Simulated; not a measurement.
Computed with an electronic-structure code (plane waves, PAW, 500 eV cutoff): r²SCAN, scalar-relativistic, collinear spin, 12×12×12 k-mesh, Gaussian smearing of 0.05 eV; PAW files: the program's generated set soft_2.

The calculation on XP, where X is one element, gave:

```
Space group                                           : F-43m (No. 216)
Conventional cell                                     : a = 4.997 Å, b = 4.997 Å, c = 4.997 Å, α = 90.00°, β = 90.00°, γ = 90.00°
Volume                                                : 15.60 Å³/atom
Band gap                                              : zero (metallic)
Density of states at the Fermi level                  : 0.73 states/(eV·atom)
Magnetic state                                        : non-magnetic
Site spin moments                                     : none
Bader charges                                         : X 0.16; P -0.16 e
Formation energy from the elements (0 K, uncorrected) : -0.14 eV/atom
Bulk modulus (Birch–Murnaghan)                        : 128 GPa
Pressure derivative B0′                               : 4.5
```

Sites: X on 4a, P on 4d.

Which element is X?
A. Zn
B. Cu
C. Ni
D. Co

C. X is Ni, so the compound is NiP.

This is a trial structure; measured cells of the compound in the Crystallography Open Database are in space group Pbca.

Run times: 5 of the runs behind this (inputs of 2 atoms) needed 21 to 47 s of wall time each (median 22 s), on 2 threads of Arm Neoverse V2. Launch command: `dft run input.yaml --threads 2 --pin off --max-ram 2662MiB --backend cpu --events-out ev --progress --plain --runs-dir out`. The hosts were shared with other jobs. The program was a development build.
